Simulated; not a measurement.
All numbers below come from DFT PBE, scalar-relativistic, plane waves, PAW, and for the lanthanide a 4f-in-core norm-conserving potential. All cells share a 690 eV cutoff and Γ-centred k meshes spaced at most about 0.3 Å⁻¹ (about 0.25 or finer for metals, 2π included). No spin polarisation.

Each guess is relaxed in cell and atoms at zero pressure, on a coarse mesh first where it starts far from rest and then on a converged one. The steps can't lower the symmetry of the start, but it can rise. Energies are static (0 K, no zero-point motion).

Two unrelaxed guesses for HoAs:

A.

```cif
data_structure
_symmetry_space_group_name_H-M 'P4/mmm'
_symmetry_Int_Tables_number 123
_cell_length_a 3.6587
_cell_length_b 3.6587
_cell_length_c 4.3299
_cell_angle_alpha 90.000
_cell_angle_beta 90.000
_cell_angle_gamma 90.000
_cell_volume 57.96
loop_
_atom_site_label
_atom_site_type_symbol
_atom_site_symmetry_multiplicity
_atom_site_Wyckoff_symbol
_atom_site_fract_x
_atom_site_fract_y
_atom_site_fract_z
_atom_site_occupancy
Ho1 Ho 1 d 0.50000 0.50000 0.50000 1
As1 As 1 c 0.50000 0.50000 0.00000 1
```

B.

```cif
data_structure
_symmetry_space_group_name_H-M 'P4/mmm'
_symmetry_Int_Tables_number 123
_cell_length_a 3.5704
_cell_length_b 3.5704
_cell_length_c 3.7911
_cell_angle_alpha 90.000
_cell_angle_beta 90.000
_cell_angle_gamma 90.000
_cell_volume 48.33
loop_
_atom_site_label
_atom_site_type_symbol
_atom_site_symmetry_multiplicity
_atom_site_Wyckoff_symbol
_atom_site_fract_x
_atom_site_fract_y
_atom_site_fract_z
_atom_site_occupancy
Ho1 Ho 1 d 0.50000 0.50000 0.50000 1
As1 As 1 a 0.00000 0.00000 0.00000 1
```

Question: Where do they end, and which end is lower?

Answer: B ends lower, by 1.22 eV/atom. A: P4/mmm at 29.0 Å³/atom → P4/mmm at 28.1 Å³/atom; B: P4/mmm at 24.2 Å³/atom → P4/mmm (tetragonally distorted caesium chloride type) at 22.0 Å³/atom. Counting As atoms around Ho (those within 1.25 times the shortest such distance or 1.15 times the sum of covalent radii, 1.27 where that leaves under three), the end of A has Ho 2 and the end of B has Ho 8. End of A. Conventional cell: a = 3.160 Å, c = 5.638 Å. Ho has 2 As at 2.82 Å and 4 Ho at 3.16 Å; around As lie 2 Ho at 2.82 Å and 4 As at 3.16 Å. End of B. Conventional cell: a = 3.691 Å, c = 3.228 Å. Ho is surrounded by 8 As at 3.07 Å, 2 Ho at 3.23 Å and 4 Ho at 3.69 Å; As is surrounded by 8 Ho at 3.07 Å, 2 As at 3.23 Å and 4 As at 3.69 Å.

Ends held by symmetry can be saddle points. Neither end is the lowest form computed: that has the rock salt type, space group Fm-3m (No. 225) and lies 0.50 eV/atom below the better end. Some candidate types were left out of the draw beforehand, so a known form may be missing.

The lanthanide is trivalent by construction, without f bands, f moments or other valences.
